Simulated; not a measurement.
# Si₂C: rattling a relaxed structure

It was reached by relaxing an invented guess, and it needn't be the stable form of this composition.

The calculation used DFT PBE, scalar-relativistic, plane waves, PAW. Plane waves to 420 eV, a k mesh through Γ of 12×12×1 on the computed 3-atom cell and Gaussian smearing (0.02 eV); no spin polarisation.

The cell below (3 atoms, layer group p-3m1 (No. 72)) is relaxed within its symmetry. Only a and b repeat, and vacuum parts the sheet from its images along c.

```
Si C
1.0
     2.87563    0.00000    0.00000
    -1.43781    2.49036    0.00000
     0.00000    0.00000   28.50384
Si C
2 1
Cartesian
  0.0000 1.6602 6.8240
  1.4378 0.8301 9.1760
  0.0000 0.0000 8.0000
```

For the test a repeat of it with 6 atoms (edges 5.75, 2.88 Å) was strained at random (σ = 1.5 % a component), the atoms were moved at random (σ = 0.10 Å), and all was relaxed again on a coarse 6×6×1 mesh (in the run’s order of axes) with 0.10 eV smearing, with no symmetry imposed.

**Question.** What happens?

**Answer.** It returns, within 1 meV/atom of the unmoved cell on that mesh and with the same symmetry when read at 0.1 Å (P2_1/m at 0.01 Å, so small strains and shifts remain). No instability shows in this cell; modes of other wave vectors, which need another repeat, aren't tested.

Wall time of the runs, where recorded: PBE single point (6 atoms), 6.8 s; PBE cell relaxation (2 runs, 3 to 6 atoms), 6.9 to 85 s each. They ran on one thread of Intel Xeon Platinum 8488C (Sapphire Rapids). The times give a sense of scale, and aren't a controlled comparison. The hosts were shared, and the program was a development build.
